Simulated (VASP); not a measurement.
NbW:

```
Nb W
1.0
     2.80065    0.00000    0.00000
    -1.40033    2.42543    0.00000
     0.00000    0.00000    3.99328
Nb W
1 1
Direct
  0.33333 0.66667 0.00000
  0.66667 0.33333 0.50000
```

The cell was built by a generator and needn't be a form met in nature.

```yaml
Program: VASP 6.6.1
Task: relaxation of cell and atoms
Functional: PBE
Potentials_or_basis: VASP PAW PBE potentials, release 64 (Nb_sv, W_sv)
Cutoff: 600 eV
k_mesh: 11 × 11 × 7
Occupations: methfessel-paxton, width 0.2 eV
Spin: no spin polarisation
```

At the start: pressure 87.5 GPa; volume 13.56 Å³/atom.

Problem. Where does the relaxation end?

Solution. Over 17 steps the energy falls by 872.2 meV/atom and the volume is 17.50 Å³/atom (+29.0 %); space group P-6m2 (No. 187, to 0.05 Å).

Step by step:
| step | energy change (eV) | largest force (eV/Å) | pressure (GPa) | volume (Å³) |
| --- | --- | --- | --- | --- |
| 1 | 0.0000 | 0.0000 | 87.53 | 27.13 |
| 2 | 4.6378 | 0.0000 | -33.66 | 67.81 |
| 3 | -1.6601 | 0.0000 | -11.38 | 37.11 |
| 4 | -1.7371 | 0.0000 | -3.17 | 35.46 |
| 5 | -1.7425 | 0.0000 | 0.18 | 34.89 |
| 6 | -1.7422 | 0.0000 | -0.83 | 35.06 |
| 7 | -1.7421 | 0.0000 | 1.70 | 34.67 |
| 8 | -1.7430 | 0.0000 | 0.41 | 34.87 |
| 9 | -1.7439 | 0.0000 | 0.30 | 34.91 |
| 10 | -1.7444 | 0.0000 | 0.18 | 34.96 |
| 11 | -1.7444 | 0.0000 | 0.18 | 34.98 |
| 12 | -1.7443 | 0.0000 | 0.10 | 35.00 |
| 13 | -1.7444 | 0.0000 | 0.12 | 34.98 |
| 14 | -1.7444 | 0.0000 | 0.14 | 34.98 |
| 15 | -1.7444 | 0.0000 | 0.14 | 34.98 |
| 16 | -1.7444 | 0.0000 | -0.32 | 35.05 |
| 17 | -1.7444 | 0.0000 | -0.01 | 35.00 |

Final structure:
```yaml
crystal:
  lattice:
    - [3.05477, 0.00000, 0.00000]
    - [-1.52739, 2.64551, 0.00000]
    - [0.00000, 0.00000, 4.33092]
  atoms:
    - { symbol: Nb, position: [0.33333, 0.66667, 0.00000] }
    - { symbol: W, position: [0.66667, 0.33333, 0.50000] }
```

Caveat: the volume moved by over 15 % at a fixed basis, so the end points are rough.

The PBE cell relaxation behind this (2 atoms in its input) needed 3.8 min of wall time on one MPI rank of AMD EPYC 9R14 (Zen 4). The command was `mpirun -np 1 vasp_std > vasp.out`. The host was shared with other jobs.
